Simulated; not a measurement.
# Si(111) with Cl on 50 % of the top atoms and H on the rest: bands and core levels

Aim: core-level components, unfolded bands and work function of Si(111) with Cl on 50 % of the top atoms and H on the rest.

Program: an electronic-structure code. Level of theory: DFT, PBE, plane-wave PAW, default files, scalar-relativistic. Results are calculated unless marked as measured.

### Step 1. The starting structure

The cell holds 32 atoms: 2 Cl, 6 H and 24 Si. Its edges and angles: a = 7.679 Å, b = 7.679 Å, c = 24.594 Å, α = 90.0°, β = 90.0°, γ = 60.0°. It derives from Si. How the cell was made: terminated face; group: Cl; share of top atoms: 0.5; rest: H; oxygen in back bonds: 0; lower face: H. Regions: ad, 4 atoms (2 Cl and 2 H); L1, 4 atoms (4 Si); L2, 4 atoms (4 Si); L3, 4 atoms (4 Si); mid, 4 atoms (4 Si); rest, 12 atoms (8 Si and 4 H). Vacuum lies along c.

### Step 2. Relaxing the atoms

The cut or typed positions aren't at rest, and spectra shift with geometry, so the relaxation comes first. 12 atoms are held to stand for the bulk. A dipole correction cancels the field between unlike faces.

Input file input.yaml:

```yaml
crystal:
  lattice:
    - [7.6791796437, 0.0, 0.0]
    - [3.8395898218, 6.6503646517, 0.0]
    - [0.0, 0.0, 24.5937769138]
  atoms:
    - { symbol: Cl, position: [0.0, 0.0, 0.715375153] }
    - { symbol: Cl, position: [0.5, 0.0, 0.715375153] }
    - { symbol: H, position: [0.0, 0.5, 0.686506061] }
    - { symbol: H, position: [0.5, 0.5, 0.686506061] }
    - { symbol: Si, position: [0.0, 0.0, 0.630800912] }
    - { symbol: Si, position: [0.5, 0.0, 0.630800912] }
    - { symbol: Si, position: [0.0, 0.5, 0.630800912] }
    - { symbol: Si, position: [0.5, 0.5, 0.630800912] }
    - { symbol: Si, position: [0.833333333, 0.333333333, 0.598932973] }
    - { symbol: Si, position: [0.333333333, 0.333333333, 0.598932973] }
    - { symbol: Si, position: [0.833333333, 0.833333333, 0.598932973] }
    - { symbol: Si, position: [0.333333333, 0.833333333, 0.598932973] }
    - { symbol: Si, position: [0.833333333, 0.333333333, 0.503329155] }
    - { symbol: Si, position: [0.333333333, 0.333333333, 0.503329155] }
    - { symbol: Si, position: [0.833333333, 0.833333333, 0.503329155] }
    - { symbol: Si, position: [0.333333333, 0.833333333, 0.503329155] }
    - { symbol: Si, position: [0.166666667, 0.166666667, 0.471461216] }
    - { symbol: Si, position: [0.666666667, 0.166666667, 0.471461216] }
    - { symbol: Si, position: [0.166666667, 0.666666667, 0.471461216] }
    - { symbol: Si, position: [0.666666667, 0.666666667, 0.471461216] }
    - { symbol: Si, position: [0.166666667, 0.166666667, 0.375857398] }
    - { symbol: Si, position: [0.666666667, 0.166666667, 0.375857398] }
    - { symbol: Si, position: [0.166666667, 0.666666667, 0.375857398] }
    - { symbol: Si, position: [0.666666667, 0.666666667, 0.375857398] }
    - { symbol: Si, position: [0.0, 0.0, 0.343989458] }
    - { symbol: Si, position: [0.5, 0.0, 0.343989458] }
    - { symbol: Si, position: [0.0, 0.5, 0.343989458] }
    - { symbol: Si, position: [0.5, 0.5, 0.343989458] }
    - { symbol: H, position: [0.0, 0.0, 0.284624847] }
    - { symbol: H, position: [0.5, 0.0, 0.284624847] }
    - { symbol: H, position: [0.0, 0.5, 0.284624847] }
    - { symbol: H, position: [0.5, 0.5, 0.284624847] }
kpoints:
  mp_grid: { grid: [3, 3, 1] }
scf:
  occupations: { method: fermi_dirac, width: 0.02 }
  n_extra_bands: 23
hamiltonian:
  xc: pbe
  pseudopotentials: { kind: paw }
output:
  forces: true
  write_potential: true
  volumetric_format: []
efield:
  axis: 3
  dipole_correction: true
relax:
  f_tol: 0.03
  max_steps: 70
  constraints: [{ sites: [20, 21, 22, 23, 24, 25, 26, 27, 28, 29, 30, 31] }]
```

Run with:

```console
$ dft run input.yaml --threads 4 --pin off --max-ram 11264MiB --backend cpu --events-out ev --progress --plain --runs-dir out
```

Numbers of over 12 decimals in the logs are rounded to 6 here.

The program printed:

```text
scf.n_extra_bands = 23 over 58 filled bands (N_el = 116.0): the run solves 81 bands
Engine: dft, aarch64-unknown-linux-gnu
Pseudopotentials: kind: paw
Pseudopotential: Cl, paw, valence charge 7, recommended cutoff 420 eV (normal), Cl.paw
Pseudopotential: H, paw, valence charge 1, recommended cutoff 420 eV (normal), H.paw
Pseudopotential: Si, paw, valence charge 4, recommended cutoff 420 eV (normal), Si.paw
Functional definition: PBE
  parameter kappa = 0.804
  parameter beta = 0.066725
  exchange = pbe_x(kappa = kappa, mu = beta*pi^2/3)
  correlation = pbe_c(beta = beta)
Crystal: 32 atoms, lattice volume = 1255.988 Å³
Basis set: ecut = 420 eV, 24521 PW (Γ), exchange–correlation on 108×108×360 points (8 copies of the dense FFT grid, shifted against one another)
Bands: 81, of which v1, the nominal top of the filled ones, is band 58 counted from 1 (57 counted from 0)
Symmetry: 4 space group operations
Space group: Pm (ITA 6), of the structure as read, at distance tolerance 1.1e-4 Å
k-points: 4 of 9 (time reversal used)
Non-local potential: Cl, projectors of the file, l = 0: 2, l = 1: 2, l = 2: 2
Non-local potential: H, projectors of the file, l = 0: 2, l = 1: 1
Non-local potential: Si, projectors of the file, l = 0: 2, l = 1: 2, l = 2: 2
PAW form: soft (Blöchl's): semilocal exchange-correlation on the pseudo side does not see the compensation charge
PAW one-centre angular grid: Cl, 110 points (default); XC on 64 Gauss nodes
PAW one-centre angular grid: H, 110 points (default); XC on 64 Gauss nodes
PAW one-centre angular grid: Si, 110 points (default); XC on 64 Gauss nodes
Initial density: superposition of atomic densities (neutral atoms: chi_scale 0, normalization atom), corrected by the library's trained network
Initial wavefunctions: pseudopotential atomic-orbital guess
Functional: x = pbe(κ = 0.804, μ = 0.219515), c = pbe(β = 0.066725)
SCF iter   1: F=—  HF=-17515.467126 eV  |F-HF|=—  |Δ(HF+E_count)|=         —  Δρ=1.91e-3  dr2=5.31e-1  ethr=1.77e-3  p=-0.209 e·Å  D=-3.01e-2 V/Å  ΔV_dip=0.74 eV  dr2_dipole=3.19e-3  V_vac-E_F(+/−)=4.46/3.72 eV  ⟨swp⟩=8.2  Hψ=1796  notcnv=0  defer=17
efield: sawtooth ramp at fractional position 0.9500 (placed from the atoms, in the widest stretch of the axis that holds none; the zero of the levels goes with the place), width 0.1000; the density the first Hamiltonian is built on has a dipole p = -0.209 e·Å; the dipole correction subtracts the counter field D = -3.01e-2 V/Å, which shifts the + side's vacuum level by +0.74 eV against the − side's; the planar-averaged density in the ramp window peaks in size at 2.6e-5 e/Å³
preconditioner: auto → Resta (q_TF=auto, 1.834 Å⁻¹)  ε∞=3.0  [insulator: Δε(μ)=1.097 eV  Ē_g=7.837 eV  σ=0.020 eV  W_gap=1.00  n_scr=134 (ndim 8)  ℏωp=11.1 eV  f_vac=0.496  D(μ)=0.00/eV (n_scr^D=0)  ε∞_Penn≈3.0  vacuum switching on, ρ_ref=4.5e-3 e/Å³]
SCF iter   2: F=—  HF=-17515.389367 eV  |F-HF|=—  |Δ(HF+E_count)|=   7.78e-2  Δρ=8.46e-4  dr2=2.54e-2  ethr=4.58e-4  p=-0.183 e·Å  D=-2.64e-2 V/Å  ΔV_dip=0.65 eV  dr2_dipole=2.05e-3  V_vac-E_F(+/−)=4.80/4.15 eV  ⟨swp⟩=3.8  Hψ=493  notcnv=0  defer=54
SCF iter   3: F=—  HF=-17515.387779 eV  |F-HF|=—  |Δ(HF+E_count)|=   1.59e-3  Δρ=4.04e-4  dr2=3.59e-3  ethr=2.19e-5  p=-0.209 e·Å  D=-3.01e-2 V/Å  ΔV_dip=0.74 eV  dr2_dipole=1.93e-4  V_vac-E_F(+/−)=4.82/4.08 eV  ⟨swp⟩=3.0  Hψ=461  notcnv=0  defer=54
SCF iter   4: F=—  HF=-17515.388524 eV  |F-HF|=—  |Δ(HF+E_count)|=   7.45e-4  Δρ=1.61e-4  dr2=1.64e-3  ethr=3.09e-6  p=-0.198 e·Å  D=-2.85e-2 V/Å  ΔV_dip=0.70 eV  dr2_dipole=5.60e-4  V_vac-E_F(+/−)=4.83/4.13 eV  ⟨swp⟩=2.0  Hψ=533  notcnv=0  defer=54
SCF iter   5: F=—  HF=-17515.388598 eV  |F-HF|=—  |Δ(HF+E_count)|=   7.44e-5  Δρ=5.03e-5  dr2=6.85e-5  ethr=1.42e-6  p=-0.209 e·Å  D=-3.02e-2 V/Å  ΔV_dip=0.74 eV  dr2_dipole=9.70e-6  V_vac-E_F(+/−)=4.87/4.13 eV  ⟨swp⟩=2.0  Hψ=416  notcnv=0  defer=54
SCF iter   6: F=-17515.388608 eV  HF=-17515.388606 eV  |F-HF|=2.65e-6  |Δ(HF+E_count)|=   7.51e-6  Δρ=2.05e-5  dr2=6.73e-6  ethr=1.94e-8  p=-0.208 e·Å  D=-2.99e-2 V/Å  ΔV_dip=0.74 eV  dr2_dipole=2.81e-7  V_vac-E_F(+/−)=4.87/4.14 eV  ⟨swp⟩=12.0  Hψ=3152  notcnv=0
SCF 1 converged in 6 iterations: F = -17515.388608 eV  dr2 = 6.73e-6
  greatest PAW one-centre occupation: 0.910 electrons in one spin orbital (limit 2), on the Cl atom at site 1 (counted from 0), in its partial waves of l = 0
relax step   1: F+E_penalty+E_count = -17515.38860842 eV  Δ(F+E_penalty+E_count) = +0.000e0 eV  max|allowed force component| = 2.838e0 eV/Å  Δτ_max = 0.0000 Å  (6 SCF iters, dr2 threshold 2.25e-5 eV, accepted)
Initial density: handed on by an earlier stage of this run
Initial wavefunctions: those handed on with the density
iter 1 solved again at ethr=1.20e-4 eV; its pass at ethr=3.10e-3 eV (dr2=1.39e-1 eV) is discarded
SCF iter   1: F=—  HF=-17515.713072 eV  |F-HF|=—  |Δ(HF+E_count)|=         —  Δρ=3.99e-3  dr2=1.39e-1  ethr=1.20e-4  p=-0.208 e·Å  D=-2.99e-2 V/Å  ΔV_dip=0.74 eV  dr2_dipole=1.50e-3  V_vac-E_F(+/−)=4.84/4.11 eV  ⟨swp⟩=1.8  Hψ=1104  notcnv=0  defer=56
efield: sawtooth ramp at fractional position 0.9500 (handed on by an earlier solve), width 0.1000; the density the first Hamiltonian is built on has a dipole p = -0.208 e·Å; the dipole correction subtracts the counter field D = -2.99e-2 V/Å, which shifts the + side's vacuum level by +0.74 eV against the − side's; the planar-averaged density in the ramp window peaks in size at 1.2e-6 e/Å³
preconditioner: auto → Resta (q_TF=auto, 1.834 Å⁻¹)  ε∞=2.9  [insulator: Δε(μ)=1.064 eV  Ē_g=8.166 eV  σ=0.020 eV  W_gap=1.00  n_scr=134 (ndim 8)  ℏωp=11.3 eV  f_vac=0.491  D(μ)=0.00/eV (n_scr^D=0)  ε∞_Penn≈2.9  vacuum switching on, ρ_ref=4.8e-3 e/Å³]
SCF iter   2: F=—  HF=-17515.686004 eV  |F-HF|=—  |Δ(HF+E_count)|=   2.71e-2  Δρ=1.90e-3  dr2=2.83e-2  ethr=1.20e-4  p=-0.234 e·Å  D=-3.38e-2 V/Å  ΔV_dip=0.83 eV  dr2_dipole=2.68e-4  V_vac-E_F(+/−)=4.93/4.10 eV  ⟨swp⟩=2.0  Hψ=380  notcnv=0  defer=56
SCF iter   3: F=—  HF=-17515.681663 eV  |F-HF|=—  |Δ(HF+E_count)|=   4.34e-3  Δρ=4.03e-4  dr2=8.78e-3  ethr=2.44e-5  p=-0.202 e·Å  D=-2.91e-2 V/Å  ΔV_dip=0.72 eV  dr2_dipole=3.85e-3  V_vac-E_F(+/−)=4.85/4.13 eV  ⟨swp⟩=3.0  Hψ=529  notcnv=0  defer=59
SCF iter   4: F=—  HF=-17515.680438 eV  |F-HF|=—  |Δ(HF+E_count)|=   1.23e-3  Δρ=1.09e-4  dr2=5.79e-4  ethr=7.57e-6  p=-0.232 e·Å  D=-3.34e-2 V/Å  ΔV_dip=0.82 eV  dr2_dipole=2.98e-4  V_vac-E_F(+/−)=4.92/4.09 eV  ⟨swp⟩=2.8  Hψ=407  notcnv=0  defer=59
[...]
SCF iter   3: F=—  HF=-17515.738653 eV  |F-HF|=—  |Δ(HF+E_count)|=   1.28e-5  Δρ=3.85e-5  dr2=8.99e-5  ethr=1.40e-7  p=-0.236 e·Å  D=-3.40e-2 V/Å  ΔV_dip=0.84 eV  dr2_dipole=4.60e-5  V_vac-E_F(+/−)=4.95/4.11 eV  ⟨swp⟩=2.0  Hψ=418  notcnv=0  defer=54
SCF iter   4: F=—  HF=-17515.738410 eV  |F-HF|=—  |Δ(HF+E_count)|=   2.44e-4  Δρ=1.28e-5  dr2=6.09e-6  ethr=7.75e-8  p=-0.233 e·Å  D=-3.35e-2 V/Å  ΔV_dip=0.82 eV  dr2_dipole=2.07e-6  V_vac-E_F(+/−)=4.94/4.11 eV  ⟨swp⟩=2.0  Hψ=356  notcnv=0  defer=54
SCF iter   5: F=—  HF=-17515.738409 eV  |F-HF|=—  |Δ(HF+E_count)|=   4.29e-7  Δρ=3.99e-6  dr2=2.72e-7  ethr=5.25e-9  p=-0.233 e·Å  D=-3.36e-2 V/Å  ΔV_dip=0.83 eV  dr2_dipole=1.31e-10  V_vac-E_F(+/−)=4.94/4.11 eV  ⟨swp⟩=2.0  Hψ=369  notcnv=0  defer=54
SCF iter   6: F=-17515.738409 eV  HF=-17515.738409 eV  |F-HF|=4.75e-9  |Δ(HF+E_count)|=   8.10e-8  Δρ=1.48e-6  dr2=5.49e-8  ethr=8.62e-11  p=-0.233 e·Å  D=-3.36e-2 V/Å  ΔV_dip=0.83 eV  dr2_dipole=6.52e-10  V_vac-E_F(+/−)=4.94/4.11 eV  ⟨swp⟩=10.0  Hψ=2360  notcnv=0
SCF 4 converged in 6 iterations: F = -17515.738409 eV  dr2 = 5.49e-8
relax step   4: F+E_penalty+E_count = -17515.73840940 eV  Δ(F+E_penalty+E_count) = -1.061e-3 eV  max|allowed force component| = 1.594e-2 eV/Å  Δτ_max = 0.0103 Å  (6 SCF iters, accepted)
NSCF: frozen V_eff on 4 k-points
the band table was solved once a step of the walk had ended and its energy, with any forces and stress, was formed, with the checks that follow a solve (2226 applications of the Hamiltonian). They found nothing against the state; the energy, forces and stress were not computed again (output.eigenvalues in the input reference)
WARN: The output density's exchange-correlation potential varies sharply where the density is thin. Do not read a vacuum level from v_tot or v_xc, or from such a field of the output density. On a cell that repeats whose density bears no net charge and no dipole along the vacuum's axis use v_es (v_loc + v_h of the components); under efield.dipole_correction with no amplitude use v_es + v_field, which holds any externa [...]
SCF converged after 6 iterations
Free energy (F): -17515.738409 eV
Harris-Foulkes:  -17515.738409 eV  (|F-HF|=4.75e-9)
Internal energy: -17515.738409 eV  (E = F + TS)
E sigma→0 (E₀):  -17515.738409 eV
Fermi energy:    0.171910 eV
Dipole field:    D = -0.033608 V/Å  (p = -0.233275 e·Å, saw-weighted, corrected)
Work function:   Φ+ = 4.9400 eV   Φ− = 4.1134 eV
Levels:          The Fermi level and band energies are counted from a zero that moves with the ramp; work functions are not
--- Per-component energies (eV) ---
  E_band       = -645.150355
  E_kinetic    = 1371.798130
  E_local      = -30139.838385  (includes V_loc(G=0)·N_el)
  E_nonlocal   = 689.946903
  E_hartree    = 14460.707307
  E_xc         = -1590.118045
  E_vxc        = -1431.633774  (∫ρ·V_xc dr)
  E_paw        = -13629.560679  (= ΣΔE_a)
  E_vpaw       = -57.983880  (= ΣTr[D̂ρ^β])
  E_aug_tail   = -0.007167  (compensation charges beyond the density's cutoff)
  E_efield     = 0.003920  (sawtooth field / dipole correction)
  E_vefield    = 1.173458  (∫n·V_field dr)
  E_ewald      = 11321.329607
  E_smearing   = -0.000000  (= −TS)
  E_closure    = 0.000000  (closes the sum)
  Σ components = -17515.738409   (vs F -17515.738409, Δ=0.00e0)
--- Forces (eV/Å), atoms counted from 1 ---
  atom   1  Cl     0.00000000    -0.00097928    -0.00252655
  atom   2  Cl     0.00000000    -0.00097928    -0.00252655
  atom   3  H     -0.00000000     0.00089960    -0.00104168
  atom   4  H     -0.00000000     0.00089960    -0.00104168
  atom   5  Si    -0.00000000     0.00163974     0.01593651
  atom   6  Si    -0.00000000     0.00163974     0.01593651
  atom   7  Si     0.00000000    -0.00014420    -0.00079821
  atom   8  Si     0.00000000    -0.00014420    -0.00079821
  atom   9  Si     0.00000000    -0.00220709    -0.00693096
  atom  10  Si     0.00000000    -0.00220709    -0.00693096
  atom  11  Si    -0.00000000     0.00216443    -0.00311143
  atom  12  Si    -0.00000000     0.00216443    -0.00311143
  atom  13  Si    -0.00000000     0.00094086     0.00171069
  atom  14  Si    -0.00000000     0.00094086     0.00171069
  atom  15  Si     0.00000000    -0.00265410    -0.00033712
  atom  16  Si     0.00000000    -0.00265410    -0.00033712
  atom  17  Si    -0.00000000     0.00109457    -0.00332115
  atom  18  Si    -0.00000000     0.00109457    -0.00332115
  atom  19  Si     0.00000000    -0.00078373    -0.00060517
  atom  20  Si     0.00000000    -0.00078373    -0.00060517
  atom  21  Si    -0.00000000     0.00287480    -0.06431223
  atom  22  Si    -0.00000000     0.00287480    -0.06431223
  atom  23  Si     0.00000000    -0.00292627    -0.08449584
  atom  24  Si     0.00000000    -0.00292627    -0.08449584
  atom  25  Si     0.00000000    -0.00207567     0.85396832
  atom  26  Si     0.00000000    -0.00207567     0.85396832
  atom  27  Si    -0.00000000     0.00180746     0.84789371
  atom  28  Si    -0.00000000     0.00180746     0.84789371
  atom  29  H     -0.00000000     0.00049526    -0.77576303
  atom  30  H     -0.00000000     0.00049526    -0.77576303
  atom  31  H      0.00000000    -0.00013167    -0.77624324
  atom  32  H      0.00000000    -0.00013167    -0.77624324
  max |Σ_I F_I| component: 4.53e-5 eV/Å
--- Band table (eV) ---
  k-point 0: bands = [... 54 lower, -0.8159, -0.7919, -0.3843, -0.3647, 0.7150, 0.7258, 0.7381, 1.2033, ... 19 higher]
  k-point 1: bands = [... 54 lower, -1.6742, -1.3938, -1.2408, -0.7488, 0.8682, 1.4761, 1.4875, 1.6691, ... 19 higher]
  k-point 2: bands = [... 54 lower, -1.6404, -1.3886, -1.2931, -0.7715, 0.8674, 1.4642, 1.5444, 1.6122, ... 19 higher]
  k-point 3: bands = [... 54 lower, -1.9979, -1.6631, -1.5817, -1.4943, 1.7699, 1.9741, 2.1870, 2.2286, ... 19 higher]
--- Relaxed structure (4 steps of the walk, 4 accepted, 0 SCFs on fresh bases) ---
  F+E_penalty+E_count = -17515.73840940 eV   max|allowed force component| = 1.594e-2 eV/Å
  atoms:
    - { symbol: Cl, position: [0.000194842, -0.000389684, 0.716187] }
    - { symbol: Cl, position: [0.500195, -0.000389684, 0.716187] }
    - { symbol: H, position: [-0.000271604, 0.500543, 0.693844] }
    - { symbol: H, position: [0.499728, 0.500543, 0.693844] }
    - { symbol: Si, position: [-0.000178717, 0.000357434, 0.631158] }
    - { symbol: Si, position: [0.499821, 0.000357434, 0.631158] }
    - { symbol: Si, position: [0.000296834, 0.499406, 0.632886] }
    - { symbol: Si, position: [0.500297, 0.499406, 0.632886] }
    - { symbol: Si, position: [0.832493, 0.335013, 0.600663] }
    - { symbol: Si, position: [0.332493, 0.335013, 0.600663] }
    - { symbol: Si, position: [0.834281, 0.831439, 0.600385] }
    - { symbol: Si, position: [0.334281, 0.831439, 0.600385] }
    - { symbol: Si, position: [0.833363, 0.333275, 0.504499] }
    - { symbol: Si, position: [0.333363, 0.333275, 0.504499] }
    - { symbol: Si, position: [0.833238, 0.833525, 0.504194] }
    - { symbol: Si, position: [0.333238, 0.833525, 0.504194] }
    - { symbol: Si, position: [0.166523, 0.166954, 0.471894] }
    - { symbol: Si, position: [0.666523, 0.166954, 0.471894] }
    - { symbol: Si, position: [0.166745, 0.666511, 0.471804] }
    - { symbol: Si, position: [0.666745, 0.666511, 0.471804] }
    - { symbol: Si, position: [0.166667, 0.166667, 0.375857] }
    - { symbol: Si, position: [0.666667, 0.166667, 0.375857] }
    - { symbol: Si, position: [0.166667, 0.666667, 0.375857] }
    - { symbol: Si, position: [0.666667, 0.666667, 0.375857] }
    - { symbol: Si, position: [0.0, 0.0, 0.343989] }
    - { symbol: Si, position: [0.500000, 0.0, 0.343989] }
    - { symbol: Si, position: [-2.7755575615628914e-17, 0.500000, 0.343989] }
    - { symbol: Si, position: [0.5, 0.500000, 0.343989] }
    - { symbol: H, position: [0.0, 0.0, 0.284625] }
    - { symbol: H, position: [0.500000, 0.0, 0.284625] }
    - { symbol: H, position: [-2.7755575615628914e-17, 0.500000, 0.284625] }
    - { symbol: H, position: [0.5, 0.500000, 0.284625] }
```

Run time: 39 s. Hardware: 4 threads of Arm Neoverse V2, shared host; peak memory 2.2 GiB.

Step by step:

```csv
step,energy less that of the first step (eV),largest force component (eV/Å)
1,0.0000,2.8382
2,-0.2917,1.0817
3,-0.3487,0.0957
4,-0.3498,0.0159
```

The run keeps the 4 symmetry operations that it works with, so distortions that break them were not tested.

The atoms that moved most (Å):

```csv
atom,dx,dy,dz,length
H4,0.000,0.004,0.180,0.180
H3,0.000,0.004,0.180,0.180
Si7,0.000,-0.004,0.051,0.051
Si8,0.000,-0.004,0.051,0.051
Si10,0.000,0.011,0.043,0.044
Si9,0.000,0.011,0.043,0.044
Si12,0.000,-0.013,0.036,0.038
Si11,0.000,-0.013,0.036,0.038
```

This step gave:

```yaml
free_energy: -17515.7384 eV
fermi_energy: 0.1719 eV
symmetry_operations: 4
gap_on_the_k_mesh: 1.080 eV
ionisation_potential_upper_face: 5.477 eV
upper_vacuum_level_less_the_lowest_empty_level_kohn_sham_affinity: 4.397 eV
ionisation_potential_lower_face: 4.650 eV
```

The relaxation ends 11 meV an atom lower, with a largest force component of 0.016 eV/Å on the free atoms.

(Continued in part 2 of 3.)

[Logs are printed without paths, hosts, clocks, repeated set-up lines and the standing remarks that a program may print on its own settings, such as how far it seeks lower states.]

[Hosts, paths, dates, database ids (printed as entryN), source tags and the programs' standing remarks are cut or masked in the printed files.]

[Maps of the electrostatic potential energy from the program leave out the sawtooth potential of an applied field or a dipole correction, so their vacuum need not be flat; work functions include it.]
